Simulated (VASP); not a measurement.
# CdSe (F-43m) in VASP: relaxation of cell and atoms with PBEsol

Aim: the relaxation of cell and atoms of CdSe with PBEsol.

All numbers are computed with VASP 6.6.1; they aren't measurements. Logs are shortened: lines on timing, memory, paths and dates and some standing lists are left out, and cuts for length are marked.

### Step 1. The crystal as given

The structure is cubic, space group F-43m (No. 216). Conventional cell: a = 6.092 Å, b = 6.092 Å, c = 6.092 Å, α = 90.00°, β = 90.00°, γ = 90.00°. Cd (site symmetry -43m) is surrounded by 4 Se at 2.64 Å. Se (site symmetry -43m) has 4 Cd at 2.64 Å as nearest neighbours.

The cell was built by a generator and needn't be a form met in nature.

### Step 2. Relaxation of cell and atoms, PBEsol

INCAR

```
SYSTEM = CdSe
PREC     = Accurate       ! precision mode
ENCUT    = 600            ! plane-wave cutoff, eV
EDIFF    = 1E-7           ! SCF threshold, eV
ISMEAR   = 0              ! smearing method
SIGMA    = 0.03           ! smearing width, eV
LREAL    = .False.        ! projectors in reciprocal space
LASPH    = .True.         ! aspherical terms in the spheres
NELM     = 80             ! most SCF steps
ALGO     = Normal         ! electronic algorithm
ISIF     = 3              ! what is computed and relaxed
LWAVE    = .False.        ! write WAVECAR
LCHARG   = .False.        ! write CHGCAR
GGA      = PS             ! functional
IBRION   = 2              ! ionic algorithm
NSW      = 90             ! ionic steps
EDIFFG   = -0.005         ! ionic threshold
```

KPOINTS

```
regular mesh
0
Gamma
  8 8 8
  0 0 0
```

POSCAR

```
CdSe                                    
1.0
    0.0000000000      3.0462071948      3.0462071948
    3.0462071948      0.0000000000      3.0462071948
    3.0462071948      3.0462071948      0.0000000000
  Cd              Se            
     1     1
Direct
     0.0000000000000000    0.0000000000000000    0.0000000000000000
     0.2500000000000000    0.2500000000000000    0.2500000000000000
```

Potentials or basis: VASP PAW PBE potentials, release 64 (Cd, Se).

Run with:

```bash
$ cat potpaw_PBE.64/Cd/POTCAR potpaw_PBE.64/Se/POTCAR > POTCAR
$ mpirun -np 1 vasp_std > vasp.out
```

OUTCAR:

```text
SYSTEM = CdSe
   PREC = Accurate
   ENCUT = 600
   EDIFF = 1E-7
   ISMEAR = 0
   LREAL = .False.
   LASPH = .True.
   NELM = 80
   ISIF = 3
   GGA = PS
   IBRION = 2
   NSW = 90
   EDIFFG = -0.005

 ion  position               nearest neighbor table
   1  0.000  0.000  0.000-   2 2.64   2 2.64   2 2.64   2 2.64
   2  0.250  0.250  0.250-   1 2.64   1 2.64   1 2.64   1 2.64

  LATTYP: Found a face centered cubic cell.
 ALAT       =     6.0924143896

  Lattice vectors:

 A1 = (   0.0000000000,   3.0462071948,   3.0462071948)
 A2 = (   3.0462071948,   0.0000000000,   3.0462071948)
 A3 = (   3.0462071948,   3.0462071948,   0.0000000000)

Analysis of symmetry for initial positions (statically):
=====================================================================
 Subroutine PRICEL returns:
 Original cell was already a primitive cell.

 Routine SETGRP: Setting up the symmetry group for a
 face centered cubic supercell.

 Subroutine GETGRP returns: Found 24 space group operations
 (whereof 24 operations were pure point group operations)
 out of a pool of 48 trial point group operations.

The static configuration has the point symmetry T_d .

Analysis of symmetry for dynamics (positions and initial velocities):
=====================================================================
 Subroutine PRICEL returns:
 Original cell was already a primitive cell.

 Routine SETGRP: Setting up the symmetry group for a
 face centered cubic supercell.

 Subroutine GETGRP returns: Found 24 space group operations
 (whereof 24 operations were pure point group operations)
 out of a pool of 48 trial point group operations.

The dynamic configuration has the point symmetry T_d .

 Subroutine INISYM returns: Found 24 space group operations
 (whereof 24 operations are pure point group operations),
 and found     1 'primitive' translations

----------------------------------------------------------------------------------------

                                     Primitive cell

  volume of cell :      56.5338

  direct lattice vectors                    reciprocal lattice vectors
     0.000000000  3.046207195  3.046207195    -0.164138540  0.164138540  0.164138540
     3.046207195  0.000000000  3.046207195     0.164138540 -0.164138540  0.164138540
     3.046207195  3.046207195  0.000000000     0.164138540  0.164138540 -0.164138540

  length of vectors
     4.307987529  4.307987529  4.307987529     0.284296290  0.284296290  0.284296290

  position of ions in fractional coordinates (direct lattice)
     0.000000000  0.000000000  0.000000000
     0.250000000  0.250000000  0.250000000
[... 92 lines left out ...]
   ISMEAR =     0;   SIGMA  =   0.03  broadening in eV -4-tet -1-fermi 0-gaus
   EFERMI_NEDOS =   21; number of points for ismear=-14 and -15
   IALGO  =     38    algorithm
   IMIX   =      4    mixing-type and parameters
     AMIX     =   0.40;   BMIX     =  1.00
     AMIX_MAG =   1.60;   BMIX_MAG =  1.00
  volume/ion in A,a.u.               =      28.27       190.75
  Fermi-wavevector in a.u.,A,eV,Ry     =   1.117883  2.112492 17.002679  1.249662
  Thomas-Fermi vector in A             =   2.254509
   LORBIT       =      0    0 simple, 1 ext, 2 COOP (PROOUT), +10 PAW based schemes
   GGA     = PS    functional components
   LHFCALC =     F    Hartree Fock is set to
   AEXX    =    0.0000 exact exchange contribution
   IVDW    =     0    specifies the selected vdW correction
   LEPSILON=     F    determine dielectric tensor
   LRPA    =     F    only Hartree local field effects (RPA)
 conjugate gradient relaxation of ions
 non-spin polarized calculation
 Gauss-broadening in eV      SIGMA  =   0.03
  energy-cutoff  :      600.00
  volume of cell :       56.53
 maximum number of plane-waves:      1917
 NGX is ok and might be reduce to    36
   NGX = 17   NGY = 17   NGZ = 17

 number of electron      17.9999998 magnetization

 Free energy of the ion-electron system (eV)
  ---------------------------------------------------
  ext. energy  EPLUGINS =         0.00000000
  ---------------------------------------------------
  free energy    TOTEN  =        -6.17735953 eV

  energy without entropy =       -6.17735953  energy(sigma->0) =       -6.17735953

 E-fermi :   0.9440     XC(G=0):  -9.0765

 val. band max:        0.7730100790   @ k =   0.0000   0.0000   0.0000
 cond. band min:       1.2458872505   @ k =   0.0000   0.0000   0.0000
 fundamental gap:      0.4728771715
 Fermi energy:         0.9439657837

 k-point     1 :       0.0000    0.0000    0.0000
  band No.  band energies     occupation
      1     -11.8231      2.00000
      2      -7.1239      2.00000
      3      -7.1239      2.00000
      4      -7.1239      2.00000
      5      -6.7480      2.00000
      6      -6.7480      2.00000
      7       0.7730      2.00000
      8       0.7730      2.00000
      9       0.7730      2.00000
     10       1.2459      0.00000
     11       6.6274      0.00000
     12       6.6274      0.00000
     13       6.6274      0.00000
[... 354 lines left out ...]
  band No.  band energies     occupation
      1     -11.3887      2.00000
      2      -6.9942      2.00000
      3      -6.9690      2.00000
      4      -6.7684      2.00000
      5      -6.7319      2.00000
      6      -6.3719      2.00000
      7      -3.3964      2.00000
      8      -1.2296      2.00000
      9      -0.4582      2.00000
     10       4.5512      0.00000
     11       6.1176      0.00000
     12       7.5143      0.00000
     13       8.6710      0.00000

 [... further k-points ...]

------------------------ aborting loop because EDIFF is reached ----------------------------------------

  FORCE on cell =-STRESS in cart. coord.  units (eV):
  Direction    XX          YY          ZZ          XY          YZ          ZX
  --------------------------------------------------------------------------------------
  -------------------------------------------------------------------------------------
  Total        0.0035830      0.0035830      0.0035830      0.0000000      0.0000000      0.0000000
  in kB        0.1015430      0.1015430      0.1015430      0.0000000      0.0000000      0.0000000
  external PRESSURE =       0.1015430 kB  Pullay stress =       0.0000000 kB

 VOLUME and BASIS-vectors are now :
 -----------------------------------------------------------------------------
  energy-cutoff  :      600.00
  volume of cell :       56.53
      direct lattice vectors                 reciprocal lattice vectors
     0.000000000  3.046207195  3.046207195    -0.164138540  0.164138540  0.164138540
     3.046207195  0.000000000  3.046207195     0.164138540 -0.164138540  0.164138540
     3.046207195  3.046207195  0.000000000     0.164138540  0.164138540 -0.164138540

 POSITION                                       TOTAL-FORCE (eV/Angst)
 -----------------------------------------------------------------------------------
      0.00000      0.00000      0.00000         0.000000      0.000000      0.000000
      1.52310      1.52310      1.52310        -0.000000     -0.000000     -0.000000
 -----------------------------------------------------------------------------------
    total drift:                               -0.000000     -0.000000     -0.000000

  FREE ENERGIE OF THE ION-ELECTRON SYSTEM (eV)
  ---------------------------------------------------
  free  energy   TOTEN  =        -6.1773595333 eV

  energy  without entropy=       -6.1773595333  energy(sigma->0) =       -6.17735953

 reached required accuracy - stopping structural energy minimisation
```

CONTCAR:

```text
CdSe
   1.00000000000000
     0.0000000000000000    3.0462071948000000    3.0462071948000000
     3.0462071948000000    0.0000000000000000    3.0462071948000000
     3.0462071948000000    3.0462071948000000    0.0000000000000000
  Cd              Se
     1     1
Direct
     0.0000000000000000    0.0000000000000000    0.0000000000000000
     0.2500000000000000    0.2500000000000000    0.2500000000000000

  0.00000000E+00  0.00000000E+00  0.00000000E+00
  0.00000000E+00  0.00000000E+00  0.00000000E+00
```

Run time: 17 s. Hardware: 1 thread of Intel Xeon 6975P-C (Granite Rapids), shared host; peak memory 0.21 GiB.

What came out:

```yaml
Free_energy: -6.1774 eV
Pressure_after_relaxing: 0.0 GPa
Band_gap_on_the_k_mesh: 0.47 eV, direct
```

Final structure:
```cif
data_structure
_symmetry_space_group_name_H-M 'P 1'
_symmetry_Int_Tables_number 1
_cell_length_a 4.3080
_cell_length_b 4.3080
_cell_length_c 4.3080
_cell_angle_alpha 60.000
_cell_angle_beta 60.000
_cell_angle_gamma 60.000
_cell_volume 56.53
loop_
_atom_site_label
_atom_site_type_symbol
_atom_site_fract_x
_atom_site_fract_y
_atom_site_fract_z
_atom_site_occupancy
Cd1 Cd 0.00000 0.00000 0.00000 1
Se1 Se 0.25000 0.25000 0.25000 1
```

Caveat: the relaxation stopped at its first step, so nothing moved; the PAW data sets were made with another functional, which shifts forces and pressure a little.
